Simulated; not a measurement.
# TlI: frozen-core PAW against all-electron methods

```
CELL_PARAMETERS angstrom
6.02814 0.00000 0.00000
-3.01407 5.22052 0.00000
0.00000 0.00000 7.09682
ATOMIC_POSITIONS crystal
Tl 0.33333 0.66667 0.93805
Tl 0.66667 0.33333 0.43805
I 0.33333 0.66667 0.43795
I 0.66667 0.33333 0.93795
```

Atoms are numbered in the order listed.

The cell was built from the wurtzite type and relaxed in the same program, and has space group P6_3/mmc; it needn't be a known or the stable phase. The relaxation left the symmetry of that type.

Spin–orbit coupling is left out, though it moves levels of the heavy atoms by tenths of an eV or more.

All numbers are computed: DFT, PBE, PAW with the program's default frozen-core files, scalar-relativistic; DFT, PBE, all-electron PAW with datasets made for the crystal, scalar-relativistic; DFT, PBE, all-electron LAPW, scalar-relativistic.

For PAW: a Γ-centred 9×9×5 k mesh, Fermi–Dirac smearing of 0.05 eV, cutoff 420 eV, no spin polarisation. The crystal-made all-electron datasets (AE datasets) take a cutoff of 240 eV at this cell. LAPW targets a basis error of 0.5 meV/atom. The runs share mesh, smearing and spin set-up. Plane-wave (PAW) pressures include the program's estimate of the Pulay term.

Stress and pressure are positive in compression.

Spin–orbit coupling is left out, which moves gradients at and beside heavy atoms by some per cent and at worst by a factor of two.

Levels count from the top of the valence band.

```json
{"quantity": "pressure (GPa)", "PAW": "0.01", "AE datasets": "0.02", "LAPW": "0.02"}
{"quantity": "band gap (eV)", "PAW": "2.842", "AE datasets": "2.842", "LAPW": "2.842"}
{"quantity": "highest filled level at H (eV)", "PAW": "0.000", "AE datasets": "0.000", "LAPW": "0.000"}
{"quantity": "lowest empty level at H (eV)", "PAW": "2.842", "AE datasets": "2.842", "LAPW": "2.842"}
{"quantity": "highest filled level at M (eV)", "PAW": "-0.369", "AE datasets": "-0.369", "LAPW": "-0.369"}
{"quantity": "lowest empty level at M (eV)", "PAW": "3.683", "AE datasets": "3.683", "LAPW": "3.683"}
{"quantity": "highest filled level at A (eV)", "PAW": "-0.577", "AE datasets": "-0.577", "LAPW": "-0.577"}
{"quantity": "lowest empty level at A (eV)", "PAW": "3.491", "AE datasets": "3.490", "LAPW": "3.490"}
{"quantity": "field gradient Vzz at Tl1 (10²¹ V/m²)", "PAW": "-1.55", "AE datasets": "-1.61", "LAPW": "–"}
{"quantity": "field gradient Vzz at I3 (10²¹ V/m²)", "PAW": "0.89", "AE datasets": "0.90", "LAPW": "–"}
```

PAW's pressure differs from the LAPW value by about 0.01 GPa or less.

Cost: 3 timed runs behind this (inputs of 4 atoms) needed 60 s to 2.5 min of wall time each, on one thread (processor not recorded). The program was a development build.
